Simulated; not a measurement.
# S started on a Zn site in zincblende ZnS, 64 atoms, charge −2

All numbers come from an electronic-structure code (PAW, plane waves, no spin–orbit coupling) at the single k point (¼, ¼, ¼) without its symmetry partners. The atoms were relaxed with PBEsol in a fixed cell; other functionals are single points on those atoms unless said otherwise. The valence top and gap of the host come from its small cell on a dense mesh, with the band extrema sought between the mesh points, lined up by the mean potential, PBEsol gap 2.09 eV, HSE06 gap 3.46 eV. The charge correction uses an assumed dielectric constant of 8.3.

Cell: a = 10.713 Å, b = 10.713 Å, c = 10.713 Å, α = 90.00°, β = 90.00°, γ = 90.00°.

Nearest atoms after relaxation, from the placed atom (for vacancies from the middle of the vacant sites): S at 2.19 Å, Zn at 2.42 Å, Zn at 2.43 Å, S at 2.66 Å, S at 3.29 Å, S at 3.30 Å, S at 3.46 Å, S at 3.46 Å.

Chemical potentials μ are those of reference phases of the elements at zero temperature by the same functional (the usual solids, diamond for C, grey Sn, and the molecules H2, N2, O2, F2, Cl2, Br2 and S8).

| functional | E(defect) − E(host) − Σ nμ + q·E_VBM (eV) | monopole (eV) | alignment (eV) | formation energy at E_F = VBM (eV) | moment (μB) | wall time, shared host |
| --- | --- | --- | --- | --- | --- | --- |
| PBEsol | 5.95 | 0.92 | -0.08 | 6.79 | 0 (no spin) | 16 s on NVIDIA GB300 (relaxation) |

**Question.** Estimate the formation energy and moment that HSE06 gives on these atoms.

**Answer.** 8.93 eV at E_F = VBM (8.06 eV before the monopole term 0.92 eV and the alignment -0.05 eV), moment 0 (no spin).

**Question.** How does the monopole term follow by hand for this cubic cell?

**Answer.** q²·α·e²/(4πε₀)/(2εL) with the Madelung constant α = 2.837 and e²/4πε₀ = 14.40 eV·Å: 4 × 2.837 × 14.40 / (2 × 8.3 × 10.713) = 0.92 eV.

HSE06 one-electron levels near the gap (the ten most localised at most), from the host's valence top, not corrected for the charge's images:

```csv
level (eV),spin,filling,atoms sharing it,element of the atom with most weight
-0.19,both,2.00,24.6,spread
-0.01,both,2.00,10.2,S
0.57,both,2.00,5.2,S
0.78,both,2.00,4.9,S
```

All elements are taken at their own reference at once; growth conditions shift these energies, within the limits that competing phases set.

One k point and a cell of this size can leave errors of several tenths of an eV in such numbers.
